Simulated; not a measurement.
Structure: an ordered 6-atom cell of AlB2P3 on the zincblende lattice (I-4m2), at its r2SCAN minimum. The symmetry is I-4m2 (No. 119, tetragonal); a = 3.387 Å, c = 15.028 Å in the conventional setting, 14.36 Å³ an atom. B is surrounded by 4 P at 2.02 Å; P is surrounded by 4 B at 2.02 Å; P is surrounded by 2 B at 2.02 Å and 2 Al at 2.30 Å; Al is surrounded by 4 P at 2.30 Å.

```
CELL_PARAMETERS angstrom
-1.69329 1.69329 7.51417
1.69329 -1.69329 7.51417
1.69329 1.69329 -7.51417
ATOMIC_POSITIONS crystal
B 0.82375 0.82375 0.00000
P 0.25000 0.75000 0.50000
B 0.17625 0.17625 0.00000
P 0.60326 0.10326 0.50000
Al 0.50000 0.50000 0.00000
P 0.89674 0.39674 0.50000
```

4 runs of the program on this cell differ in the functional (and in the settings that go with it). Levels are in eV from each run's valence top; v1 is the last filled band, c1 the first empty one.

Run A, mean stress +1.2 GPa (compression positive):
```tsv
point	v2	v1	c1	c2
Γ	0.00	0.00	0.76	0.85
X	-3.97	-3.81	0.71	1.01
P	-4.05	-3.93	1.10	1.51
N	-2.12	-0.45	1.80	2.64
M	-0.55	-0.55	0.64	0.90
S	-2.56	-0.44	1.99	2.27
```

Run B, mean stress -1.0 GPa (compression positive):
```tsv
point	v2	v1	c1	c2
Γ	0.00	0.00	2.19	2.26
X	-4.34	-4.21	2.07	2.41
P	-4.42	-4.35	2.49	2.94
N	-2.29	-0.54	3.31	4.26
M	-0.59	-0.59	2.05	2.33
S	-2.76	-0.53	3.50	3.83
```

Run C, mean stress -0.9 GPa (compression positive):
```tsv
point	v2	v1	c1	c2
Γ	0.00	0.00	1.51	1.57
X	-4.30	-4.18	1.39	1.72
P	-4.38	-4.31	1.80	2.24
N	-2.27	-0.52	2.62	3.55
M	-0.58	-0.58	1.36	1.63
S	-2.73	-0.51	2.81	3.13
```

Run D, mean stress 0.0 GPa (compression positive):
```tsv
point	v2	v1	c1	c2
Γ	0.00	0.00	0.98	1.04
X	-4.17	-4.01	0.97	1.24
P	-4.25	-4.14	1.36	1.72
N	-2.21	-0.50	2.10	2.95
M	-0.58	-0.58	0.87	1.09
S	-2.66	-0.49	2.28	2.57
```

**Question.** Match the runs to PBE, r2SCAN, HSE06, PBE0.

**Answer.** A is PBE, B is PBE0, C is HSE06, D is r2SCAN. In order of the gap: PBE 0.64, r2SCAN 0.87, HSE06 1.36, PBE0 2.05 eV. The stress vanishes for r2SCAN, which relaxed the cell.

(Calculated; spin-unpolarised; the phase may be known or hypothetical.)

The stress of a hybrid is loosely converged in these runs.

Wall time of the runs with 6 atoms in the input: PBE band structure, 10 s; r2SCAN single point, 22 s; PBE relaxation, 49 s; r2SCAN relaxation, 1.8 min; HSE06 single point, 4 min; PBE0 single point, 4.4 min. They ran on 4 threads of Arm Neoverse N1. Launch command: `dft run input.yaml --threads 4 --pin off --max-ram 6451MiB --backend cpu --events-out ev --progress --plain --runs-dir out`. The times give a sense of scale, and aren't a controlled comparison. The hosts were shared with other jobs. The program was a development build.
